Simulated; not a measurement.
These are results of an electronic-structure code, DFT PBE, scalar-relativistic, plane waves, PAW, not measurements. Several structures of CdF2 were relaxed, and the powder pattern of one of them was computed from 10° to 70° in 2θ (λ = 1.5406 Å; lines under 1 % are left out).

Cu Kα1 powder pattern (kinematic, no thermal factors).
```
2θ (°)  relative intensity
 17.82                 100
 28.99                  50
 34.24                  93
 36.08                   7
 46.93                  50
 51.39                  25
 54.82                  28
 55.36                   2
 60.08                   6
 63.21                  15
 63.70                  19
 64.39                   8
```

Question: Which structure gives it?
1.

```
Cd F
1.0
     1.79277    1.03506    8.43008
    -1.79277    1.03506    8.43008
     0.00000   -2.07012    8.43008
Cd F
2 4
Direct
  0.00000 0.00000 0.00000
  0.50000 0.50000 0.50000
  0.12823 0.12823 0.12823
  0.87177 0.87177 0.87177
  0.29519 0.29519 0.29519
  0.70481 0.70481 0.70481
```

2.

```
Cd F
1.0
     3.55334    0.00000    0.00000
    -1.77667    3.07728    0.00000
     0.00000    0.00000    4.97464
Cd F
1 2
Direct
  0.00000 0.00000 0.00000
  0.66667 0.33333 0.80001
  0.33333 0.66667 0.19999
```

3.

```
Cd F
1.0
     5.20137    0.00000    0.00000
     0.00000    5.20137    0.00000
     0.00000    0.00000    3.55141
Cd F
2 4
Direct
  0.00000 0.00000 0.00000
  0.50000 0.50000 0.50000
  0.30679 0.30679 0.00000
  0.19321 0.80679 0.50000
  0.69321 0.69321 0.00000
  0.80679 0.19321 0.50000
```

Answer: 2. Its strongest line, at 2θ = 17.82°, has d = λ/(2 sin θ) = 4.975 Å and is the (0 0 1) reflection of the conventional P-3m1 cell with a = 3.553 Å, c = 4.975 Å. The others have their strongest lines at 21.1° (1); 24.2° (3).

The cells needn't be stable.
